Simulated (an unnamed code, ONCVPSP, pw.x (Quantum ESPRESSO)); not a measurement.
N: does the ONCV potential hold in the solid?

N (Z = 7), optimised norm-conserving Vanderbilt (ONCV), made with ONCVPSP 4.0.1.1 (patched build) (PBE, scalar-relativistic). Core [He], reference 2s2 2p3. Waves: 2s: rc 1.05 bohr, ncon 4, nbas 8, qcut 7.8 1/bohr, local; 2p: rc 2.05 bohr, ncon 4, nbas 7, qcut 6.8 1/bohr, 2 projectors, debl 2.4 Ha. Local part: the s channel. Core correction: Teter function, fcfact 6, rcfact 2.06.

Atomic tests: cutoffs needed: 26 Ha and 50 Ha (the cutoffs (Ha) at which the residual kinetic energy of the hardest occupied pseudo-wave falls to 1 and 0.1 mHa per electron); ghost test: no bound ghost flagged; no localised positive-energy state flagged; largest excitation error: +1712 meV (all-electron minus pseudo) for 2s2 2p0, out of 4 test configurations.

Crystal test: sc N in pw.x 7.5, no spin, 17³ k-points, Fermi–Dirac smearing 0.01 Ry, cutoffs 115/460 Ry. The reference is all-electron LAPW (unnamed code) with the same functional, mesh and smearing; V0 and B0 come from Birch–Murnaghan fits to the pressures at five volumes. Errors are pseudo minus all-electron; Δ is the rms difference of the E(V) curves that follow from these fits, minima aligned, over ±6 % about the mean V0. Mesh and smearing are coarse, so the numbers serve the comparison and aren't converged zero-temperature values; the lattice is a test structure that the element need not adopt. Spin polarisation is left out.

All-electron: a0 = 1.866 Å (V0 = 6.50 Å³/atom), B0 = 181.9 GPa.

Problem. How far does the potential miss the all-electron equation of state?

Solution. mean pressure error (GPa): +0.17; a0 (Å): 1.866; a0 error (%): +0.01; B0 error (%): -3.5; Δ (meV/atom): 0.2. The largest radius (2.05 bohr) exceeds half the bond length (1.78 bohr), so the spheres overlap, which is one possible source of error among others.

| V (Å³/atom) | P all-electron (GPa) | P pseudo (GPa) |
| --- | --- | --- |
| 6.337 | 4.71 | 4.59 |
| 6.503 | -0.18 | -0.12 |
| 6.670 | -4.61 | -4.41 |
| 6.837 | -8.71 | -8.41 |
| 7.003 | -12.52 | -12.13 |

Problem. At the middle volume, how do free energy and pressure move when the wave cutoff is lowered (ecutrho kept at four times it)?

Solution.

```csv
cutoff (Ry),shift of F (meV/atom),shift of P (GPa)
52,+43.8,-6.41
69,+4.1,-0.14
92,+2.1,-0.18
```

The run at the middle volume (165 k-points, 7 iterations) took about 16 s on one core of a shared host (Neoverse-N1, 64 threads, 124 GiB, load 56).
